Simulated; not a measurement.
Theory: DFT PBE, scalar-relativistic, plane waves, PAW. Settings: cutoff 420 eV, Γ-centred meshes spaced at most about 0.3 Å⁻¹, and about 0.25 Å⁻¹ or finer for metals (2π included), Gaussian smearing. Cells run with spin keep no moment; the others have no spin polarisation.

Temperature and zero-point effects are left out.

Compare these two cells of Li2TiO2, each relaxed at this level.

A.

```
Li Ti O
1.0
     2.99567    0.00000    0.00000
    -1.49783    2.59432    0.00000
     0.00000    0.00000   11.10769
Li Ti O
4 2 4
Direct
  0.66667 0.33333 0.06818
  0.66667 0.33333 0.43182
  0.33333 0.66667 0.93182
  0.33333 0.66667 0.56818
  0.00000 0.00000 0.25000
  0.00000 0.00000 0.75000
  0.33333 0.66667 0.12611
  0.33333 0.66667 0.37389
  0.66667 0.33333 0.87389
  0.66667 0.33333 0.62611
```

B.

```
Li Ti O
1.0
     1.95464   -4.90372    0.00000
     1.95464    4.90372    0.00000
     0.00000    0.00000    2.98855
Li Ti O
2 1 2
Direct
  0.33074 0.66926 0.00000
  0.66926 0.33074 0.00000
  0.00000 0.00000 0.50000
  0.86775 0.13225 0.00000
  0.13225 0.86775 0.00000
```

Question: Which would you expect to be lower, and how large is the difference?

Answer: A is lower, by 13 meV/atom. A has space group P6_3/mmc (No. 194), 8.6 Å³/atom and a gap of 0.91 eV on its mesh; B has space group Cmmm (No. 65), 11.5 Å³/atom and no gap. Counting O atoms around Li and Ti (those within 1.25 times the shortest such distance or 1.15 times the sum of covalent radii; a plus sign parts nearer from farther groups), A has Li 3+1, Ti 6 and B has Li 3, Ti 4. The denser one is the lower, and pressure would at first widen the difference. In A, Li is surrounded by 3 O at 1.85 Å, 1 O at 2.16 Å, 3 Li at 2.30 Å and 3 Ti at 2.66 Å; Ti is surrounded by 6 O at 2.21 Å and 6 Li at 2.66 Å; around O lie 3 Li at 1.85 Å, 1 Li at 2.16 Å and 3 Ti at 2.21 Å. In B, Li is surrounded by 3 O at 1.95–1.99 Å, 2 Li at 2.52 Å and 4 Ti at 2.97 Å; Ti is surrounded by 4 O at 1.98 Å and 8 Li at 2.97 Å; around O lie 3 Li at 1.95–1.99 Å and 2 Ti at 1.98 Å. Both come from invented guesses. The lowest form computed isn't among them: it has space group Immm (No. 71), 10.5 Å³/atom and lies 21 meV/atom below the best shown.

For metals, differences of a few meV/atom aren't resolved. Kohn–Sham gaps at this level usually fall short of measured ones. Cells relaxed within their symmetry can be saddle points. Some types were kept out of the candidates beforehand, so the set may lack a known form.
